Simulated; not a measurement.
Ti2TeP2: competing structures

The calculation used an electronic-structure code, DFT PBE, scalar-relativistic, plane waves, PAW. All cells share a 420 eV cutoff and Γ-centred k meshes spaced at most about 0.3 Å⁻¹ (about 0.25 or finer for metals, 2π included). No spin polarisation.

Energies over the elements count from the elements' standard structures at the same level, with no fitted energy shifts. The references include black phosphorus.

Temperature and zero-point effects are left out. Larger cells and other orderings weren't all tried, so the list isn't exhaustive. These runs have no spin–orbit coupling, which can matter for Te. The reference forms of P and Te are held partly by dispersion forces, which this level lacks.

Invented guesses were relaxed alike, and ends that match in structure were merged. ΔE counts from the first row. Coordination counts P or Te atoms around Ti (for each partner element, those within 1.25 times its shortest distance or 1.15 times the sum of covalent radii, where it is the nearest in units of that sum or under 1.3; a plus sign parts groups by distance over the sum of covalent radii).

```
#                              reached from  type and space group  atoms  Å³/atom  coordination  ΔE (meV/atom)  gap on mesh (eV)
1                               random cell         Cmmm (No. 65)      5     18.7          Ti 6              0              0.00
2                               random cell      I4/mmm (No. 139)      5     17.8          Ti 8             28              0.00
3  Mn2FeN2 type (Pmmn), changed on relaxing         Immm (No. 71)      5     19.1        Ti 5+2             50              0.00
4                     Nd2SbO2 type (I4/mmm)      I4/mmm (No. 139)      5     17.1          Ti 8             80              0.00
```

The lowest: Space group Cmmm (No. 65), orthorhombic, a = 5.933 Å, b = 9.235 Å, c = 3.419 Å. Ti has 4 P at 2.53 Å, 2 Te at 2.74 Å and 2 Ti at 2.97 Å; around Te lie 4 Ti at 2.74 Å; P has 1 P at 2.35 Å and 4 Ti at 2.53 Å. Its energy over the elements is −0.76 eV/atom. A negative formation energy is needed for stability but isn't enough: competing phases decide. An observed structure of this formula, if there is one, may be missing.

```
Ti Te P
1.0
     2.96674   -4.61744    0.00000
     2.96674    4.61744    0.00000
     0.00000    0.00000    3.41894
Ti Te P
2 1 2
Direct
  0.00000 0.50000 0.00000
  0.50000 0.00000 0.00000
  0.00000 0.00000 0.00000
  0.62706 0.37294 0.50000
  0.37294 0.62706 0.50000
```

The second: Space group I4/mmm (No. 139), tetragonal, a = 4.647 Å, c = 8.252 Å. Around Ti lie 4 P at 2.51 Å and 4 Te at 3.11 Å; Te has 2 P at 3.02 Å, 8 Ti at 3.11 Å and 8 P at 3.47 Å; P is surrounded by 1 P at 2.21 Å, 4 Ti at 2.51 Å, 1 Te at 3.02 Å and 4 Te at 3.47 Å. Counting P or Te atoms around Ti, the first has Ti 6 and the second has Ti 8. The first and the second both hold P–P pairs. Cells relaxed within their symmetry can be saddle points.

```xyz
5
Lattice="-2.3233 2.3233 4.1262 2.3233 -2.3233 4.1262 2.3233 2.3233 -4.1262" Properties=species:S:1:pos:R:3 pbc="T T T"
Ti    2.3233    0.0000    2.0631
Ti    0.0000    2.3233    2.0631
Te    0.0000    0.0000    0.0000
P     0.0000    0.0000    5.2315
P     0.0000    0.0000    3.0209
```

Some types were kept out of the candidates beforehand, so the set may lack a known form.
